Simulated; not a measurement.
Theory: DFT PBE, scalar-relativistic, plane waves, PAW. All cells share a 420 eV cutoff and Γ-centred k meshes spaced at most about 0.3 Å⁻¹ (about 0.25 or finer for metals, 2π included). No spin polarisation.

These are static total energies at zero pressure.

Compare these two cells of W₂Cl₃, each relaxed at this level.

A.

```xyz
5
Lattice="3.1407 0.0000 0.0000 -1.5703 2.7199 0.0000 0.0000 0.0000 11.7342" Properties=species:S:1:pos:R:3 pbc="T T T"
W     0.0000    1.8133    6.8245
W     1.5703    0.9066    4.9097
Cl    1.5703    0.9066    8.5925
Cl    0.0000    1.8133    3.1417
Cl    0.0000    0.0000    0.0000
```

B.

```xyz
10
Lattice="6.9408 0.0000 0.0000 -3.4704 6.0109 0.0000 0.0000 0.0000 7.3625" Properties=species:S:1:pos:R:3 pbc="T T T"
W     4.8352    1.2157    0.0000
W     3.4704    3.5796    0.0000
W     2.1056    1.2157    0.0000
W     0.0000    0.0000    0.0000
Cl    1.7498    2.9970    5.7316
Cl    3.4704    0.0169    5.7316
Cl    5.1910    2.9970    5.7316
Cl    1.7498    2.9970    1.6310
Cl    3.4704    0.0169    1.6310
Cl    5.1910    2.9970    1.6310
```

Question: Which form is favoured at zero pressure, and by what margin per atom?

Answer: A is lower, by 235 meV/atom. A has space group P-3m1 (No. 164), 20.0 Å³/atom and no gap on its mesh; B has space group P-6m2 (No. 187), 30.7 Å³/atom and no gap. Counting Cl atoms around W (those within 1.25 times the shortest such distance or 1.15 times the sum of covalent radii; the shortest distance is added where it is long for a bond; a slash parts the counts of unlike sites), A has W 3 and B has W 4/12 from 3.8 Å. In A, W has 3 Cl at 2.53 Å and 3 W at 2.64 Å; Cl on a site of symmetry 3m is surrounded by 3 W at 2.53 Å, 6 Cl at 3.14 Å and 3 Cl at 3.63 Å; Cl on a site of symmetry -3m is surrounded by 6 Cl at 3.14 Å and 6 Cl at 3.63 Å (long contacts). In B, W on a site of symmetry mm2 is surrounded by 1 W at 2.43 Å, 4 Cl at 2.44 Å and 2 W at 2.73 Å; W on a site of symmetry -6m2 is surrounded by 3 W at 2.43 Å; Cl has 2 W at 2.44 Å. Both come from invented guesses.

Weakly bound directions are ill-defined at this level, which has no dispersion term (P-3m1, P-6m2), and this can change margins and order among such cells. Spin–orbit coupling, which can matter for W, is left out. In P-3m1 an odd number of electrons in the primitive cell allows no gap without spin; a larger cell or a magnetic state could open one. A magnetic state wasn't ruled out in cells without spin, among them P-3m1. Cells relaxed within their symmetry can be saddle points.
